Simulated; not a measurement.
# A series in volume ratio on ZrBi

Plane-wave density functional theory, PAW datasets, Gaussian smearing 0.05 eV: equation of state, the given cell scaled in volume with shape and atoms relaxed at each volume. The results are calculated, by an electronic-structure code.

The cell before it is scaled or strained (space group P6_3/mmc, No. 194):
```
cell vectors (Å)
   4.2465     0.0000     0.0000
  -2.1233     3.6776     0.0000
   0.0000     0.0000     6.7751
atoms (fractions of the cell vectors)
Zr  0.00000  0.00000  0.00000
Zr  0.00000  0.00000  0.50000
Bi  0.33330  0.66670  0.25000
Bi  0.66670  0.33330  0.75000
```

Settings of every row: paw set soft_2; functional PBEsol; spin treatment none; moment partition spheres; spin axis none; wave cutoff 420 eV; k mesh 8x8x6; symmetry use detected.

Atom hubbard u: 0 on all atoms.

Limits: no spin-orbit coupling, which can matter with elements this heavy; the cell comes from a prototype or a list of computed structures and needn't be the stable phase.

```csv
row,volume ratio,V (Å³/atom),energy above given cell (meV per atom),pressure (GPa)
1,0.96,25.394,12.14,3.813
2,0.98,25.923,2.93,1.811
3,1,26.452,0,0.001
4,1.02,26.981,?,?
5,1.04,27.51,10.62,-3.084
```

Question: what energy above given cell and pressure should row 4 give?

Worked fit of energy above given cell. Take u = (V_r/V)^(2/3) − 1 with V_r = 26.188 Å³ an atom, which is twice the finite (Eulerian) strain; such expansions in the strain, on which the Birch-Murnaghan equation of state is built, carry the rest volume and the bulk modulus. The shown rows have u = 0.02074, 0.0068, -0.00666, -0.0323. Least squares give energy above given cell = 0.718 + 215.5 × u + 16163.1 × u² meV per atom; a straight line predicts inner rows, each left out in turn, worse (root mean square 7.1 against 0.0012 meV per atom). All shown rows lie on it to the printed digit. Its lowest point lies at u = -0.0067, or V = 26.45 Å³ an atom, and the curvature there gives the bulk modulus with shape and atoms relaxed, B = (4/9)(1 + u)² E″(u)/V = 85.9 GPa. The withheld row has u = -0.01969, so the fit gives 0.718 + 215.5 × (-0.01969) + 16163.1 × (-0.01969)² = 2.74 meV per atom.

The calculation gave 2.75 meV per atom. The fit lies 0.01 meV per atom (0.082 % of the column's range) below it, one unit of the last digit.

Worked fit of pressure. Take u = (V_r/V)^(2/3) − 1 with V_r = 26.188 Å³ an atom, which is twice the finite (Eulerian) strain; such expansions in the strain, on which the Birch-Murnaghan equation of state is built, carry the rest volume and the bulk modulus. The shown rows have u = 0.02074, 0.0068, -0.00666, -0.0323. Least squares give pressure = 0.8804 + 134.129 × u + 352.39 × u² GPa; a straight line predicts inner rows, each left out in turn, worse (root mean square 0.16 against 0.0045 GPa). The rows lie off it by -0.001, 0.002, -0.002, 0.000. The pressure vanishes at u = -0.0067, or V = 26.45 Å³ an atom, and there the bulk modulus with shape and atoms relaxed is B = −V dP/dV = (2/3)(1 + u) dP/du = 85.7 GPa. The withheld row has u = -0.01969, so the fit gives 0.8804 + 134.129 × (-0.01969) + 352.39 × (-0.01969)² = -1.624 GPa.

The calculation gave -1.63 GPa. The fit lies 0.006 GPa (0.087 % of the column's range) above it; its largest miss of a shown row is 0.002 GPa.

Wall times with 4 atoms in the input, where recorded: PBEsol fixed-volume relaxation (4 runs), 13 to 16 s each; PBEsol single point, 23 s. They ran on 4 threads of Arm Neoverse N1. Launch command: `dft run input.yaml --threads 4 --pin off --max-ram 4096MiB --backend cpu --events-out ev --progress --plain --runs-dir out`. Each time covers all that its run computed. The hosts were shared, and the program was a development build.
